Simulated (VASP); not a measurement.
VASP 6.6.1 run: InAs

INCAR

```
ENCUT = 520
LCHARG = .FALSE.
ISIF = 2
LREAL = .FALSE.
LWAVE = .FALSE.
PREC = Accurate
ISMEAR = -1
SIGMA = 0.02
NELM = 78
NSW = 0
IBRION = -1
LASPH = .FALSE.
EDIFF = 1E-7
NBANDS = 16
GGA = PE
```

KPOINTS

```
KPOINTS created by Atomic Simulation Environment
0
Monkhorst-Pack
8 8 8
0 0 0
```

POSCAR

```
In As
 1.0000000000000000
    -0.0757538446000000    2.9788366632000001    2.9788366632000001
     2.9788366632000001   -0.0757538446000000    2.9788366632000001
     2.9788366632000001    2.9788366632000001   -0.0757538446000000
 In  As
   1   1
Cartesian
 -0.0138966410838636 -0.0138966410838636 -0.0138966410838636
  1.4843765115338641  1.4843765115338641  1.4843765115338639
```

The recommended PBE PAW datasets give the neutral cell 18 valence electrons.

Command

```
mpirun -np 1 vasp_std
```

OSZICAR

```
N       E                     dE             d eps       ncg     rms          rms(c)
DAV:   1     0.113905282697E+03    0.11391E+03   -0.83641E+03  1920   0.122E+03
DAV:   2    -0.143125231573E-01   -0.11392E+03   -0.10918E+03  2072   0.296E+02
DAV:   3    -0.773479750092E+01   -0.77205E+01   -0.76796E+01  2488   0.763E+01
DAV:   4    -0.792318633671E+01   -0.18839E+00   -0.18834E+00  2344   0.131E+01
DAV:   5    -0.793203484919E+01   -0.88485E-02   -0.88484E-02  2944   0.244E+00    0.461E+00
DAV:   6    -0.767512249808E+01    0.25691E+00   -0.37802E-01  3000   0.104E+01    0.256E+00
DAV:   7    -0.764909810011E+01    0.26024E-01   -0.11884E-01  2672   0.307E+00    0.728E-01
DAV:   8    -0.765010561241E+01   -0.10075E-02   -0.14030E-02  2464   0.134E+00    0.208E-01
DAV:   9    -0.765068721310E+01   -0.58160E-03   -0.99100E-04  2448   0.264E-01    0.121E-01
DAV:  10    -0.765085791219E+01   -0.17070E-03   -0.21160E-04  2384   0.211E-01    0.651E-02
DAV:  11    -0.765090529450E+01   -0.47382E-04   -0.11131E-04  2280   0.124E-01    0.399E-02
DAV:  12    -0.765090531029E+01   -0.15791E-07   -0.69583E-06  2320   0.322E-02    0.561E-03
DAV:  13    -0.765090562243E+01   -0.31215E-06   -0.20802E-06  2352   0.753E-03    0.208E-03
DAV:  14    -0.765090554719E+01    0.75247E-07   -0.13943E-07  2408   0.325E-03
   1 F= -.76509055E+01 E0= -.76509055E+01  d E =-.430969E-10
```

From OUTCAR

```
k-points           NKPTS =     60   k-points in BZ     NKDIM =     60   number of bands    NBANDS=     16

   NELECT =      18.0000    total number of electrons

   dimension x,y,z NGX =    32 NGY =   32 NGZ =   32
   dimension x,y,z NGXF=    64 NGYF=   64 NGZF=   64

  energy-cutoff  :      520.00
  volume of cell :       54.88
      direct lattice vectors                 reciprocal lattice vectors
    -0.075753845  2.978836663  2.978836663    -0.161579907  0.165796217  0.165796217
     2.978836663 -0.075753845  2.978836663     0.165796217 -0.161579907  0.165796217
     2.978836663  2.978836663 -0.075753845     0.165796217  0.165796217 -0.161579907

 k-points in reciprocal lattice and weights: KPOINTS created by Atomic Simulation Env
   0.06250000  0.06250000  0.06250000       0.004
   0.18750000  0.06250000  0.06250000       0.012
   0.31250000  0.06250000  0.06250000       0.012
   0.43750000  0.06250000  0.06250000       0.012
  -0.43750000  0.06250000  0.06250000       0.012
  -0.31250000  0.06250000  0.06250000       0.012
  -0.18750000  0.06250000  0.06250000       0.012
  -0.06250000  0.06250000  0.06250000       0.012
   ...

 E-fermi :   4.8322

 k-point     1 :       0.0625    0.0625    0.0625
  band No.  band energies     occupation
      1      -9.8324      2.00000
      2      -9.8233      2.00000
      3      -9.8233      2.00000
      4      -9.6980      2.00000
      5      -9.6980      2.00000
      6      -7.2805      2.00000
      7       3.7357      2.00000
      8       4.4400      2.00000
      9       4.4400      2.00000
     10       5.2463      0.00000
     11       8.4614      0.00000
     12       8.4614      0.00000
     13       8.7419      0.00000
     14      12.4363      0.00000
     15      13.8214      0.00000
     16      13.8214      0.00000

 k-point     2 :       0.1875    0.0625    0.0625
  band No.  band energies     occupation
      1      -9.8590      2.00000
      2      -9.8172      2.00000
      3      -9.8133      2.00000
      4      -9.7004      2.00000
      5      -9.6958      2.00000
      6      -7.0661      2.00000
      7       2.2585      2.00000
      8       4.0993      2.00000
      9       4.3476      2.00000
     10       5.9664      0.00000
     11       8.4891      0.00000
     12       8.6568      0.00000
     13       9.4281      0.00000
     14      12.7677      0.00000
     15      13.2664      0.00000
     16      13.5539      0.00000

 k-point     3 :       0.3125    0.0625    0.0625
  band No.  band energies     occupation
      1      -9.9028      2.00000
      2      -9.8045      2.00000
      3      -9.8014      2.00000
      4      -9.7008      2.00000
      5      -9.6922      2.00000
      6      -6.5936      2.00000
      7       0.5170      2.00000
      8       3.6855      2.00000
      9       3.9953      2.00000
     10       6.1193      0.00000
     11       9.1246      0.00000
     12       9.1683      0.00000
     13      10.0568      0.00000
     14      12.5813      0.00000
     15      13.1900      0.00000
     16      14.1235      0.00000

 ...

  Total        1.5231327      1.5231327      1.5231327      0.3030058      0.3030058      0.3030058
  in kB       44.4655066     44.4655066     44.4655066      8.8457863      8.8457863      8.8457863
  external PRESSURE =      44.4655066 kB  Pullay stress =       0.0000000 kB

 POSITION                                       TOTAL-FORCE (eV/Angst)
 -----------------------------------------------------------------------------------
      5.86802      5.86802      5.86802        -0.015185     -0.015185     -0.015185
      1.48438      1.48438      1.48438         0.015185      0.015185      0.015185
 -----------------------------------------------------------------------------------
    total drift:                                0.000126      0.000126      0.000126

  FREE ENERGIE OF THE ION-ELECTRON SYSTEM (eV)
  ---------------------------------------------------
  free  energy   TOTEN  =        -7.6509055472 eV

  energy  without entropy=       -7.6509055471  energy(sigma->0) =       -7.65090555
```

It converged. Results: gap between bands v and c on the k mesh 0.81 eV; least direct gap on the k mesh 0.81 eV; pressure 4.4 GPa; largest force 0.03 eV/Å. Band v is the last that the valence electrons fill when counted band by band, and c is the next.

The shifted mesh misses Γ, so a band edge there is missed.

On sound settings PBE gives a gap of 0.23 eV on its mesh and a pressure of 4.5 GPa for the intended cell.

The run took about 16 s on one core of a shared host (Intel Xeon 6975P-C) and held 0.2 GiB at most.
